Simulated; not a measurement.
All numbers below come from an electronic-structure code, DFT PBE, scalar-relativistic, plane waves, PAW. Settings: cutoff 420 eV, Γ-centred meshes spaced at most about 0.3 Å⁻¹, and about 0.25 Å⁻¹ or finer for metals (2π included), Gaussian smearing. No spin polarisation.

Each guess is relaxed in cell and atoms at zero pressure, on a coarse mesh first where it starts far from rest and then on a converged one. The steps can't lower the symmetry of the start, but it can rise. Energies are static (0 K, no zero-point motion).

Two unrelaxed guesses for La2SiF2:

Guess 1.

```cif
data_structure
_symmetry_space_group_name_H-M 'P6/mmm'
_symmetry_Int_Tables_number 191
_cell_length_a 4.9897
_cell_length_b 4.9897
_cell_length_c 5.0720
_cell_angle_alpha 90.000
_cell_angle_beta 90.000
_cell_angle_gamma 120.000
_cell_volume 109.36
loop_
_atom_site_label
_atom_site_type_symbol
_atom_site_symmetry_multiplicity
_atom_site_Wyckoff_symbol
_atom_site_fract_x
_atom_site_fract_y
_atom_site_fract_z
_atom_site_occupancy
La1 La 2 c 0.33333 0.66667 0.00000 1
Si1 Si 1 a 0.00000 0.00000 0.00000 1
F1 F 2 e 0.00000 0.00000 0.63785 1
```

Guess 2.

```cif
data_structure
_symmetry_space_group_name_H-M 'P4/mmm'
_symmetry_Int_Tables_number 123
_cell_length_a 4.3275
_cell_length_b 4.3275
_cell_length_c 5.8702
_cell_angle_alpha 90.000
_cell_angle_beta 90.000
_cell_angle_gamma 90.000
_cell_volume 109.93
loop_
_atom_site_label
_atom_site_type_symbol
_atom_site_symmetry_multiplicity
_atom_site_Wyckoff_symbol
_atom_site_fract_x
_atom_site_fract_y
_atom_site_fract_z
_atom_site_occupancy
La1 La 2 h 0.50000 0.50000 0.24000 1
Si1 Si 1 a 0.00000 0.00000 0.00000 1
F1 F 2 e 0.00000 0.50000 0.50000 1
```

Task: Which guess leads to the lower structure, and by how much?

Result: Guess 2 ends lower, by 1.41 eV/atom. Guess 1: P6/mmm at 21.9 Å³/atom → P6/mmm at 42.6 Å³/atom; Guess 2: P4/mmm at 22.0 Å³/atom → P4/mmm at 20.3 Å³/atom. The shortest distance is 1.86 Å (Si–F) in the end of guess 1 and 2.58 Å (La–F) in the end of guess 2. End of guess 1. Conventional cell: a = 5.368 Å, c = 8.540 Å. Around La lie 3 La at 3.10 Å, 3 Si at 3.10 Å and 6 F at 3.61 Å; Si has 2 F at 1.86 Å and 6 La at 3.10 Å; F has 1 Si at 1.86 Å and 6 La at 3.61 Å. End of guess 2. Conventional cell: a = 3.798 Å, c = 7.034 Å. La has 4 F at 2.58 Å and 4 Si at 3.21 Å; Si has 8 La at 3.21 Å; around F lie 4 La at 2.58 Å and 4 F at 2.69 Å.

Ends held by symmetry can be saddle points. Neither end is the lowest form computed: that has space group I4/mmm (No. 139) and lies 90 meV/atom below the better end. No dispersion correction is applied, so the spacing and binding between layers, chains or molecules are poorly described (P6/mmm), and this can change margins and order among such cells. Some types were kept out of the candidates beforehand, so the set may lack a known form.
